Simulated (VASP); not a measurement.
# RbBr: convergence, relaxation of the atoms

RbBr, molecule in box, 2 atoms in the cell. LDA; PAW potentials Br, Rb_sv (LDA set). VASP 6.6.1.

Wanted: energy within 2 meV/atom; shortest distances from each atom, periodic images included within 0.005 Å.

What the run is for: geometry.

Caution: several EDIFFG values stop at the same step here, so the series hardly tests them.

POSCAR:
```
RbBr
1.0
    9.0000000000      0.0000000000      0.0000000000
    0.0000000000      9.0000000000      0.0000000000
    0.0000000000      0.0000000000     12.0000000000
Br Rb
1 1
Direct
    0.5076710000      0.5008940000      0.3751320000
    0.5025630000      0.5013110000      0.6198360000
```

The series start from Plane-wave cutoff (eV): 290; Ionic threshold (EDIFFG): -0.01; Electronic threshold (eV): 1e-6; Precision mode (PREC): Accurate; Relaxation algorithm: IBRION=2. Each series keeps the choices made before it, and each single choice may use up half of a tolerance.

## Plane-wave cutoff (eV)

| Plane-wave cutoff (eV) | Energy less reference (meV/atom) | Shortest distances from each atom, periodic images included, largest deviation (Å) | SCF iterations |
|---|---|---|---|
| 200 | 2.9 | 0.0019 | 54 |
| 220 | 0.7 | 0.0007 | 54 |
| 250 | -0.3 | 0.0006 | 55 |
| 290 | -0.2 | 0.0002 | 55 |
| 350 | 0.0 | 0.0000 | 55 |
| 440 | 0.1 | 0.0001 | 55 |
| 550 (reference) | 0.0 | 0.0000 | 55 |

Chosen: 220, the loosest value from which every tighter one stays within half of the tolerance.

## Ionic threshold (EDIFFG)

| Ionic threshold (EDIFFG) | Energy less reference (meV/atom) | Shortest distances from each atom, periodic images included, largest deviation (Å) | SCF iterations | Time (s) |
|---|---|---|---|---|
| -0.1 | 0.0 | 0.0000 | 54 | 24 |
| -0.05 | 0.0 | 0.0000 | 54 | 24 |
| -0.02 | 0.0 | 0.0000 | 54 | 31 |
| -0.01 | 0.0 | 0.0000 | 54 | 19 |
| -0.005 | 0.0 | 0.0000 | 54 | 34 |
| -0.002 (reference) | 0.0 | 0.0000 | 54 | 32 |

Chosen: -0.1.

The chosen run and the next tighter one took the same steps, so the threshold itself isn't tested here.

## Electronic threshold (eV)

| Electronic threshold (eV) | Energy less reference (meV/atom) | Shortest distances from each atom, periodic images included, largest deviation (Å) | SCF iterations | Time (s) |
|---|---|---|---|---|
| 0.0001 | 0.2 | 0.0044 | 28 | 17 |
| 1e-5 | 0.0 | 0.0026 | 42 | 24 |
| 1e-6 | 0.0 | 0.0001 | 54 | 24 |
| 1e-7 (reference) | 0.0 | 0.0000 | 60 | 31 |

Chosen: 1e-6.

## Precision mode (PREC)

| Precision mode (PREC) | Energy less reference (meV/atom) | Shortest distances from each atom, periodic images included, largest deviation (Å) | SCF iterations | Time (s) |
|---|---|---|---|---|
| Normal | 0.0 | 0.0002 | 54 | 15 |
| Accurate (reference) | 0.0 | 0.0000 | 54 | 24 |

Chosen: Normal.

## Relaxation algorithm

| Relaxation algorithm | Energy less reference (meV/atom) | Shortest distances from each atom, periodic images included, largest deviation (Å) | SCF iterations | Time (s) |
|---|---|---|---|---|
| IBRION=2 | 0.0 | 0.0000 | 54 | 15 |
| IBRION=2 POTIM=0.2 | 0.2 | 0.0146 | 45 | 12 |
| IBRION=2 POTIM=0.8 | 0.2 | 0.0146 | 40 | 11 |
| IBRION=1 | 0.0 | 0.0021 | 54 | 15 |
| IBRION=1 POTIM=0.2 | 0.0 | 0.0037 | 46 | 13 |
| IBRION=1 POTIM=0.3 NFREE=3 | 0.0 | 0.0026 | 53 | 15 |
| IBRION=3 POTIM=0.2 SMASS=0.4 | 0.2 | 0.0145 | 53 | 17 |
| IBRION=3 POTIM=0.3 | 0.5 | 0.0214 | 40 | 13 |

Chosen: IBRION=2; no other choice that stays within half of the tolerance saves 30 % of the time.

## All choices together

| Input | Energy less reference (meV/atom) | Shortest distances from each atom, periodic images included, largest deviation (Å) |
|---|---|---|
| the program's defaults (naive) | 8.0 | 0.0004 |
| chosen settings | 0.8 | 0.0006 |
| reference settings throughout | 0.0 | 0.0000 |

The tolerance is met.

Values of the reference run: Shortest distances from each atom, periodic images included: 2.894, 9, 9, 9, 2.894, 9, 9, 9 Å.

## The input

INCAR:
```
GGA = CA
ISMEAR = 0
SIGMA = 0.03
LWAVE = F
LCHARG = F
ISIF = 0
NSW = 120
PREC = Normal
LASPH = T
LREAL = F
ALGO = Normal
EDIFF = 1E-6
NELM = 120
GGA_COMPAT = F
IBRION = 2
EDIFFG = -0.1
NELMIN = 4
ENCUT = 220
EFERMI = MIDGAP
NELMDL = -8
```

KPOINTS:
```
k-points
0
Gamma
  1 1 1
```

Commands:
```
cat potpaw_LDA.64/Br/POTCAR potpaw_LDA.64/Rb_sv/POTCAR > POTCAR
mpirun -np 1 vasp_gam > vasp.out
```

The chosen input took VASP 6.6.1 15 s on 1 core (Intel Xeon Platinum 8375C @ 2.90GHz (Ice Lake)), a shared host.

## An input that fails: cutoff far too low

It runs to its end, but against the unchanged starting input it is off by 162.2 meV/atom in the energy, 0.0125 Å in the shortest distances from each atom, periodic images included.

Changes against the starting input:
```
- NSW = 120
- NELM = 120
- ENCUT = 290
+ NSW = 30
+ NELM = 56
+ ENCUT = 100
```
